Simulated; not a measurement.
## Structure search for Sr₃NbO₂

All numbers below come from an electronic-structure code, DFT PBE, scalar-relativistic, plane waves, PAW. Settings: cutoff 420 eV, Γ-centred meshes spaced at most about 0.3 Å⁻¹, and about 0.25 Å⁻¹ or finer for metals (2π included), Gaussian smearing. Spin is collinear in cells that carry moments; the others ran without spin or lost their moments.

Formation energies are uncorrected and refer to the elements' standard structures at the same level (O₂ as a molecule).

Temperature and zero-point effects are left out. Larger cells and other orderings weren't all tried, so the list isn't exhaustive. The k mesh leaves some 4 meV/atom of noise in the energy of each metallic cell. In P4/mmm an odd number of electrons in the primitive cell allows no gap without spin; a larger cell or a magnetic state could open one. A magnetic state wasn't ruled out in cells without spin, among them P4/mmm. The magnetic state reached may not be the lowest.

Invented guesses were relaxed alike, and ends that match in structure, energy and magnetic state were merged. ΔE counts from the first row. Coordination counts O atoms around Nb and Sr (those within 1.25 times the shortest such distance or 1.15 times the sum of covalent radii, 1.27 where that leaves under three; a plus sign parts nearer from farther groups; the shortest distance is added where it exceeds 1.18 times the sum of covalent radii; a slash parts the counts of unlike sites). The ends were matched against large subsets of the Crystallography Open Database and the Materials Project, so a missing match doesn't prove that a structure is unreported.

| # | reached from | type and space group | atoms | Å³/atom | coordination | ΔE (meV/atom) | gap on mesh (eV) | moments | in databases |
| --- | --- | --- | --- | --- | --- | --- | --- | --- | --- |
| 1 | random cell | P6/mmm (No. 191) | 6 | 22.6 | Sr 4, Nb 6 from 4.0 Å | 0 | 0.00 | parallel, 2.4 μB | no match |
| 2 | Mg3HgAu2 type (P4/mmm) | P4/mmm (No. 123) | 6 | 19.5 | Sr 4/8, Nb 2+8 from 4.4 Å | 5 | 0.00 | none | no match |
| 3 | ErGa2Cu3 type (Cmmm) | Cmmm (No. 65) | 6 | 30.1 | Sr 4/4 from 4.3 Å, Nb 8 from 4.6 Å | 348 | 0.00 | parallel, 2.7 μB | no match |
| 4 | Li2CeO3 type (Cmmm) | Cmmm (No. 65) | 6 | 30.0 | Sr 1/4, Nb 8+4 from 4.4 Å | 546 | 0.00 | parallel, 3.0 μB | no match |

The first two are tied within the noise. The first: Space group P6/mmm (No. 191), hexagonal, a = 6.934 Å, c = 3.261 Å. Around Sr lie 4 O at 2.58 Å, 2 Sr at 3.26 Å, 4 Sr at 3.47 Å and 4 Nb at 3.83 Å; around Nb lie 2 Nb at 3.26 Å and 12 Sr at 3.83 Å; O is surrounded by 6 Sr at 2.58 Å. Its energy over the elements is −1.14 eV/atom. Whether it is stable depends on the other phases of the system, which aren't compared here. An observed structure of this formula, if there is one, may be missing.

```
Sr Nb O
1.0
     6.93392    0.00000    0.00000
    -3.46696    6.00495    0.00000
     0.00000    0.00000    3.26082
Sr Nb O
3 1 2
Direct
  0.50000 0.00000 0.00000
  0.00000 0.50000 0.00000
  0.50000 0.50000 0.00000
  0.00000 0.00000 0.50000
  0.33333 0.66667 0.50000
  0.66667 0.33333 0.50000
```

The second: Space group P4/mmm (No. 123), tetragonal, a = 3.129 Å, c = 11.929 Å. Sr on a site of symmetry 4mm is surrounded by 4 O at 2.70 Å, 5 Sr at 3.11–3.13 Å and 4 Nb at 3.62 Å; Sr on a site of symmetry 4/mmm has 8 O at 2.71 Å and 6 Sr at 3.11–3.13 Å; Nb has 4 Nb at 3.13 Å and 8 Sr at 3.62 Å; O is surrounded by 8 Sr at 2.70–2.71 Å and 5 O at 3.13 Å. Counting O atoms around Nb and Sr, the first has Sr 4, Nb 6 from 4.0 Å and the second has Sr 4/8, Nb 2+8 from 4.4 Å. Cells relaxed within their symmetry can be saddle points.

```
Sr Nb O
1.0
     3.12942    0.00000    0.00000
     0.00000    3.12942    0.00000
     0.00000    0.00000   11.92880
Sr Nb O
3 1 2
Direct
  0.50000 0.50000 0.23969
  0.50000 0.50000 0.50000
  0.50000 0.50000 0.76031
  0.00000 0.00000 0.00000
  0.00000 0.00000 0.36877
  0.00000 0.00000 0.63123
```

Some structure types and database cells were kept out of the candidates from the start, so a known form may be missing.
